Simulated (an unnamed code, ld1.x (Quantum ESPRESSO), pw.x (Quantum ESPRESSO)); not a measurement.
# pw.x on diamond Rb: one setting changed

Potential: norm-conserving Troullier–Martins (Kleinman–Bylander form), ld1.x (Quantum ESPRESSO) 7.5, LDA (PW92); core [Kr], reference 4d0 5s0.5 5p0.5; waves: 5p (bound): rc 3.90 bohr; 4d (bound, empty): rc 3.90 bohr; 5s (bound): rc 3.90 bohr; local part: the s channel; core correction: Bessel-smoothed model core inside 3.40 bohr.

The reference run (k-mesh 8³, cutoffs 50/200 Ry, Fermi–Dirac 0.01 Ry, mixing_beta 0.4, conv_thr 1e-9, no spin) gives -0.01 GPa at 119.317 Å³/atom, where all-electron LAPW gives -0.00 GPa. This run, with its own iteration cap, changes tot_charge to 3, a wrong or extreme entry chosen on purpose.

```
&control
  calculation='scf', prefix='x', pseudo_dir='./', outdir='./tmp', tstress=.true., disk_io='none'
/
&system
  ibrav=0, nat=2, ntyp=1, ecutwfc=50, ecutrho=200, nbnd=8,
  occupations='smearing', smearing='fd', degauss=0.01, tot_charge=3
/
&electrons
  conv_thr=1e-09, mixing_beta=0.4, electron_maxstep=70
/
ATOMIC_SPECIES
Rb 1.0 Rb.UPF
CELL_PARAMETERS angstrom
  0.00000000 4.92304843 4.92304843
  4.92304843 0.00000000 4.92304843
  4.92304843 4.92304843 0.00000000
ATOMIC_POSITIONS crystal
Rb 0.0000 0.0000 0.0000
Rb 0.2500 0.2500 0.2500
K_POINTS automatic
8 8 8 0 0 0
```

```bash
pw.x < Rb.scf.in > Rb.scf.out
```

Question: How does the run end?

Answer: It stops with "efermig: internal error, cannot bracket Ef".

```
Message from routine setup:
     using ibrav=0 with symmetry is DISCOURAGED, use correct ibrav instead
     lattice parameter (alat)  =      13.1567  a.u.
     unit-cell volume          =    1610.3821 (a.u.)^3
     number of electrons       =        -1.00
     number of Kohn-Sham states=            8
     kinetic-energy cutoff     =      50.0000  Ry
     charge density cutoff     =     200.0000  Ry
     scf convergence threshold =      1.0E-09
     Exchange-correlation= PW
     number of k points=    29  Fermi-Dirac smearing, width (Ry)=  0.0100
     negative rho (up, down):  1.000E+00 0.000E+00
     iteration #  1     ecut=    50.00 Ry     beta= 0.40
     Error in routine efermig (1):
     internal error, cannot bracket Ef
```

The run took about 6.6 s on one core of a shared host (Neoverse-V1, 32 threads, 247 GiB, load 9).
